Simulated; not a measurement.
Computed with DFT PBE, scalar-relativistic, plane waves, PAW. Settings: cutoff 420 eV, Γ-centred meshes spaced at most about 0.3 Å⁻¹, and about 0.25 Å⁻¹ or finer for metals (2π included), Gaussian smearing. No spin polarisation.

All energies are static (0 K, no zero-point motion).

Two forms of Sc2InAs3 were relaxed alike.

A.

```
CELL_PARAMETERS angstrom
2.73117 1.57684 5.11364
-2.73117 1.57684 5.11364
0.00000 -3.15369 5.11364
ATOMIC_POSITIONS crystal
Sc 0.60304 0.60304 0.60304
Sc 0.39696 0.39696 0.39696
In 0.00000 0.00000 0.00000
As 0.50000 0.00000 0.00000
As 0.00000 0.50000 0.00000
As 0.00000 0.00000 0.50000
```

B.

```
CELL_PARAMETERS angstrom
4.58262 0.00000 0.00000
-2.29131 3.96866 0.00000
0.00000 0.00000 7.17965
ATOMIC_POSITIONS crystal
Sc 0.66667 0.33333 0.28126
Sc 0.66667 0.33333 0.71874
In 0.00000 0.00000 0.00000
As 0.00000 0.00000 0.50000
As 0.33333 0.66667 0.00000
As 0.33333 0.66667 0.50000
```

Question: Which form is favoured at zero pressure, and by what margin per atom?

Answer: B is lower, by 173 meV/atom. A has space group R-3m (No. 166), 22.0 Å³/atom and no gap on its mesh; B has space group P-6m2 (No. 187), 21.8 Å³/atom and no gap. Counting As atoms around In and Sc (those within 1.25 times the shortest such distance or 1.15 times the sum of covalent radii, 1.27 where that leaves under three; a plus sign parts nearer from farther groups), A has Sc 6+3, In 6 and B has Sc 9, In 3. Both come from invented guesses. The lowest form computed isn't among them: it has space group P6_3/mcm (No. 193), 22.2 Å³/atom and lies 0.51 eV/atom below the best shown.

Cells relaxed within their symmetry can be saddle points. Some candidate types were left out of the draw beforehand, so a known form may be missing.
